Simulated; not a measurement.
Theory: DFT PBE, scalar-relativistic, plane waves, PAW. All cells share a 420 eV cutoff and Γ-centred k meshes spaced at most about 0.3 Å⁻¹ (about 0.25 or finer for metals, 2π included). No spin polarisation.

These are static total energies at zero pressure.

Two relaxed structures of CuW4:

A.

```xyz
10
Lattice="1.5975 -2.2141 0.0000 1.5975 2.2141 0.0000 0.0000 0.0000 21.8467" Properties=species:S:1:pos:R:3 pbc="T T T"
Cu    1.5975    1.1070    0.9486
Cu    1.5975   -1.1070   20.8981
W     1.5975    1.1070    9.7873
W     1.5975   -1.1070   12.0594
W     1.5975    1.1070   14.3211
W     1.5975   -1.1070   16.5868
W     1.5975   -1.1070    7.5256
W     1.5975   -1.1070    3.0214
W     1.5975    1.1070    5.2598
W     1.5975    1.1070   18.8253
```

B.

```xyz
5
Lattice="0.0000 2.1983 10.9778 1.6000 0.0000 10.9778 1.6000 2.1983 0.0000" Properties=species:S:1:pos:R:3 pbc="T T T"
Cu    0.0000    0.0000    0.0000
W     1.6000    2.1983    8.8660
W     1.6000    2.1983   13.0895
W     1.6000    2.1983    4.3535
W     1.6000    2.1983   17.6020
```

Question: Which form is favoured at zero pressure, and by what margin per atom?

Answer: A is lower, by 70 meV/atom. A has Cu and W ordered on bcc sites, space group Cmme (No. 67), 15.5 Å³/atom and no gap on its mesh; B has Cu and W ordered on bcc sites, space group Fmmm (No. 69), 15.4 Å³/atom and no gap. Counting all near atoms (those within 1.25 times the shortest distance at each site; a plus sign parts nearer from farther groups), A has Cu 12, W 8+6 and B has Cu 8+6, W 8+6. Even the lower one lies +0.10 eV/atom against the reference forms of the elements (uncorrected), so neither is stable at this level. In A, around Cu lie 2 Cu at 2.48 Å, 2 W at 2.62 Å, 4 Cu at 2.73 Å, 2 Cu at 2.92 Å, 2 W at 3.03 Å and 2 Cu at 3.19 Å; around W on its first site lie 8 W at 2.73–2.78 Å and 6 W at 3.16–3.19 Å; W on its second site is surrounded by 8 W at 2.73–2.77 Å and 6 W at 3.16–3.19 Å; 2 more sites not described. In B, Cu has 4 W at 2.65 Å, 4 Cu at 2.72 Å, 4 W at 3.05 Å and 2 Cu at 3.20 Å; W on its first site is surrounded by 2 Cu at 2.65 Å, 6 W at 2.72–2.75 Å, 2 Cu at 3.05 Å and 4 W at 3.14–3.20 Å; W on its second site has 8 W at 2.72–2.78 Å and 6 W at 3.14–3.20 Å. Both come from invented guesses.

These runs have no spin–orbit coupling, which can matter for W. Cells relaxed within their symmetry can be saddle points.
